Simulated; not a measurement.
# F started on a Li site in rocksalt LiF, 64 atoms, charge 0

All numbers come from an electronic-structure code (PAW, plane waves, no spin–orbit coupling) at the single k point (¼, ¼, ¼) without its symmetry partners. The atoms were relaxed with PBEsol in a fixed cell; other functionals are single points on those atoms unless said otherwise. The valence top and gap of the host come from its small cell on a dense mesh, with the band extrema sought between the mesh points, lined up by the mean potential, PBEsol gap 9.05 eV, HSE06 gap 11.54 eV.

Cell: a = 8.015 Å, b = 8.015 Å, c = 8.015 Å, α = 90.00°, β = 90.00°, γ = 90.00°.

Nearest atoms after relaxation, from the placed atom (for vacancies from the middle of the vacant sites): F at 2.08 Å, F at 2.08 Å, F at 2.08 Å, F at 2.08 Å, F at 2.27 Å, F at 2.27 Å, Li at 2.82 Å, Li at 2.82 Å.

Chemical potentials μ are those of reference phases of the elements at zero temperature by the same functional (the usual solids, diamond for C, grey Sn, and the molecules H2, N2, O2, F2, Cl2, Br2 and S8).

| functional | E(defect) − E(host) − Σ nμ + q·E_VBM (eV) | monopole (eV) | alignment (eV) | formation energy at E_F = VBM (eV) | moment (μB) | wall time, shared host |
| --- | --- | --- | --- | --- | --- | --- |
| PBEsol | 7.82 | 0.00 | 0.00 | 7.82 | 2.0 | 7.2 s on NVIDIA GB200 (relaxation) |

(1) Estimate the formation energy and moment that HSE06 gives on these atoms.

HSE06 one-electron levels near the gap (the ten most localised at most), from the host's valence top:

```tsv
level (eV)	spin	filling	atoms sharing it	element of the atom with most weight
-0.24	up	1.00	21.2	spread
-0.13	up	1.00	18.4	F
-0.03	up	1.00	21.6	spread
0.03	down	1.00	21.9	spread
0.04	up	1.00	20.9	spread
0.10	down	1.00	21.3	spread
0.19	up	1.00	5.1	F
0.32	down	1.00	4.7	F
2.75	down	0.00	3.1	F
2.77	down	0.00	3.0	F
```

All elements are taken at their own reference at once; growth conditions shift these energies, within the limits that competing phases set.

One k point and a cell of this size can leave errors of several tenths of an eV in such numbers.

## Answers

(1) 8.89 eV at E_F = VBM, moment 2.0 μB.
